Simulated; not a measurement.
Theory: DFT PBE, scalar-relativistic, plane waves, PAW. Settings: cutoff 420 eV, Γ-centred meshes spaced at most about 0.3 Å⁻¹, and about 0.25 Å⁻¹ or finer for metals (2π included), Gaussian smearing. No spin polarisation.

These are static total energies at zero pressure.

Two relaxed structures of Sn₄P:

A.

```yaml
crystal:
  lattice:
    - [-4.17461, 4.17461, 1.83694]
    - [4.17461, -4.17461, 1.83694]
    - [4.17461, 4.17461, -1.83694]
  atoms:
    - { symbol: Sn, position: [0.76789, 0.55762, 0.32551] }
    - { symbol: Sn, position: [0.55762, 0.23211, 0.78973] }
    - { symbol: Sn, position: [0.44238, 0.76789, 0.21027] }
    - { symbol: Sn, position: [0.23211, 0.44238, 0.67449] }
    - { symbol: P, position: [0.00000, 0.00000, 0.00000] }
```

B.

```yaml
crystal:
  lattice:
    - [4.08265, 0.00000, 0.00000]
    - [-2.04132, 3.53568, 0.00000]
    - [0.00000, 0.00000, 9.33947]
  atoms:
    - { symbol: Sn, position: [0.33333, 0.66667, 0.83394] }
    - { symbol: Sn, position: [0.33333, 0.66667, 0.40179] }
    - { symbol: Sn, position: [0.66667, 0.33333, 0.16606] }
    - { symbol: Sn, position: [0.66667, 0.33333, 0.59821] }
    - { symbol: P, position: [0.00000, 0.00000, 0.00000] }
```

Question: Which would you expect to be lower, and how large is the difference?

Answer: B is lower, by 57 meV/atom. A has Sn and P ordered on bcc sites, space group I4/m (No. 87), 25.6 Å³/atom and no gap on its mesh; B has space group P-3m1 (No. 164), 27.0 Å³/atom and no gap. Counting Sn atoms around P (those within 1.25 times the shortest such distance or 1.15 times the sum of covalent radii, 1.27 where that leaves under three; the shortest distance is added where it exceeds 1.18 times the sum of covalent radii), A has P 8 from 2.9 Å and B has P 6. The lower one is the more open, so pressure narrows the difference. Even the lower one lies +0.05 eV/atom against the reference forms of the elements (uncorrected), so neither is stable at this level. Both come from invented guesses. Shaken at random and relaxed again, B came back. Checks on B: no imaginary mode on a 2×2×1 q mesh.

Cells without such a test can be saddle points.
